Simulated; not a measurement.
TeP₂: from a trial structure to a relaxed crystal

Theory: DFT PBE, scalar-relativistic, plane waves, PAW. Cutoff 420 eV, Γ-centred k mesh, Gaussian smearing, no spin polarisation in the final step.

TeP₂ was placed on the MoSi2 (C11b) structure type (I4/mmm, No. 139), with Te in place of Mo, P in place of Si, at a guessed volume.

```yaml
crystal:
  lattice:
    - [-1.87777, 1.87777, 4.60640]
    - [1.87777, -1.87777, 4.60640]
    - [1.87777, 1.87777, -4.60640]
  atoms:
    - { symbol: Te, position: [0.00000, 0.00000, 0.00000] }
    - { symbol: P, position: [0.66500, 0.66500, 0.00000] }
    - { symbol: P, position: [0.33500, 0.33500, 0.00000] }
```

Cell and atoms relax at zero pressure; the relaxation can't lower the symmetry of the start. After a coarse first stage the cell is made exact in the group found at 0.06 Å.

The zero of energy is the elements' standard structures at the same level; no fitted shifts are applied.

Problem. What does it relax into?

Solution. It keeps I4/mmm (No. 139), but not the shape of the type it started on. Conventional cell: a = 3.284 Å, c = 12.239 Å. Te has 2 P at 2.79 Å and 4 Te at 3.28 Å; P has 4 P at 2.38 Å and 1 Te at 2.79 Å.

```cif
data_structure
_symmetry_space_group_name_H-M 'I4/mmm'
_symmetry_Int_Tables_number 139
_cell_length_a 3.2838
_cell_length_b 3.2838
_cell_length_c 12.2393
_cell_angle_alpha 90.000
_cell_angle_beta 90.000
_cell_angle_gamma 90.000
_cell_volume 131.98
loop_
_atom_site_label
_atom_site_type_symbol
_atom_site_symmetry_multiplicity
_atom_site_Wyckoff_symbol
_atom_site_fract_x
_atom_site_fract_y
_atom_site_fract_z
_atom_site_occupancy
Te1 Te 2 a 0.00000 0.00000 0.00000 1
P1 P 4 e 0.50000 0.50000 0.27179 1
```

Problem. What are its volume, energy, density and gap?

Solution. The volume per atom is 22.00 Å³, the density is 4.77 g/cm³ and the energy over the elements is 0.18 eV/atom. The gap on the 20×20×20 mesh is 0 eV (a metal).

The final run used a 20×20×20 mesh on its 3-atom cell and 0.10 eV smearing. The k mesh leaves about 4 meV/atom of noise in metals. Spin–orbit coupling is left out. Symmetry constrained the relaxation, so the result can be a saddle point. The steps took of the order of 7 core-minutes in all.